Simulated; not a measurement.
Elements on the sites of an ideal bcc lattice, at a guessed lattice constant:

```
Cr Ta W
1.0
    -4.51550    4.51550   -1.50517
    -4.51550   -1.50517    4.51550
     1.50517    4.51550    4.51550
Cr Ta W
14 5 1
Cartesian
  0.0000 0.0000 0.0000
  -4.5155 1.5052 1.5052
  -1.5052 1.5052 1.5052
  -6.0207 3.0103 3.0103
  -4.5155 4.5155 1.5052
  -4.5155 1.5052 4.5155
  -1.5052 1.5052 4.5155
  0.0000 3.0103 3.0103
  -7.5258 4.5155 4.5155
  -4.5155 4.5155 4.5155
  -3.0103 3.0103 6.0207
  -1.5052 4.5155 4.5155
  -6.0207 6.0207 6.0207
  -4.5155 7.5258 4.5155
  -3.0103 3.0103 0.0000
  -3.0103 3.0103 3.0103
  -1.5052 4.5155 1.5052
  -3.0103 6.0207 3.0103
  -4.5155 4.5155 7.5258
  -3.0103 0.0000 3.0103
```

Cell and atoms were relaxed without symmetry on coarser meshes and computed once more. Method: DFT PBE, scalar-relativistic, plane waves, PAW.

Cutoff 420 eV; k points 5×5×5 on the computed 20-atom cell (Γ-centred); Gaussian smearing, width 0.10 eV; no spin polarisation.

The relaxation ran on 2×2×2 (shifted) and then 3×3×3 k points with a smearing of 0.1 eV, from sites shaken by 0.02 Å.

What does the relaxation give?

A volume of 13.54 Å³/atom and no gap on the mesh. It lies 0.10 eV/atom above the elements' standard states (static lattices, no corrections for gases). The atoms leave their sites by 0.08 Å (root mean square) and 0.11 Å at most, and the cell stretches by up to 1.1 % at fixed volume.

```
CELL_PARAMETERS angstrom
-4.48953 4.46126 -1.49207
-4.50643 -1.50423 4.47416
1.55240 4.53671 4.53297
ATOMIC_POSITIONS crystal
Cr 0.00072 0.00374 0.00026
Cr 0.50470 0.50207 0.99354
Cr 0.18597 0.19823 0.19937
Cr 0.70568 0.69009 0.19829
Cr 0.81337 0.30671 0.29514
Cr 0.28555 0.80433 0.30446
Cr 0.99230 0.50518 0.50457
Cr 0.09919 0.10026 0.59951
Cr 0.91214 0.89425 0.39977
Cr 0.61169 0.60062 0.60451
Cr 0.18701 0.69630 0.69745
Cr 0.28662 0.30901 0.80510
Cr 0.81255 0.78907 0.79804
Cr 0.90649 0.40321 0.89845
Ta 0.60934 0.10516 0.10259
Ta 0.39528 0.41192 0.40079
Ta 0.49703 0.98457 0.49860
Ta 0.71081 0.20443 0.69321
Ta 0.39273 0.89327 0.90555
W 0.09513 0.60019 0.10029
```

The final mesh leaves forces up to 0.04 eV/Å and stresses up to 0.3 GPa: the relaxation ran on a coarser mesh, so the cell's shape, its bonds and its energy belong partly to that mesh.

Spin-orbit coupling is left out, which matters for the bands of heavy elements.

Cost: 2 runs of about 15 core-minutes in all (earlier runs that led there not counted), on Intel Xeon 6975P-C (Granite Rapids) (shared hosts).